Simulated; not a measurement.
**Two states of V$_{2}$Cl$_{2}$O**

```
CELL_PARAMETERS angstrom
3.56898 0.00333 -0.01188
0.00298 3.20017 -0.00301
-0.02651 -0.00750 8.01117
ATOMIC_POSITIONS crystal
V 0.24634 0.26106 0.10041
V 0.74001 0.75211 0.90290
O 0.74316 0.24682 0.03851
Cl 0.23406 0.74846 0.33273
Cl 0.73807 0.24490 0.66574
```

Method: PBE; PAW, plane waves to 420 eV, 5×6×3 (shifted by 0, 0.5, 0 steps) mesh, cold occupations (width 0.0394 eV), atoms fixed.

State A: V1 down, V2 up (collinear spin). State B: no moments (no spin polarisation).

Question: Compare the two self-consistent states.

Answer: State A is lower by 33.8 meV an atom at zero smearing.

```json
{"state": "A", "free energy (meV/atom)": "0.0", "largest moment in a small sphere (μB)": "1.09", "net moment (μB/cell)": "0.23", "gap on mesh (eV)": "metal", "pressure (GPa)": "-0.2", "largest force (eV/Å)": "1.72"}
{"state": "B", "free energy (meV/atom)": "33.7", "largest moment in a small sphere (μB)": "0.00", "net moment (μB/cell)": "0.00", "gap on mesh (eV)": "metal", "pressure (GPa)": "-3.1", "largest force (eV/Å)": "1.19"}
```

Origin: a cell with a point defect, so it need not be a known compound. Caveats: semilocal functionals often miss the gap of such magnets; the k mesh is coarse if the cell is a metal; atoms or cell far from equilibrium; correlation that this level lacks may open a gap in such a compound.

Run times: of two timed runs behind this (inputs of 5 atoms), the shorter took 15 s of wall time and the longer 2.4 min, on one thread (processor not recorded). The program was a development build.
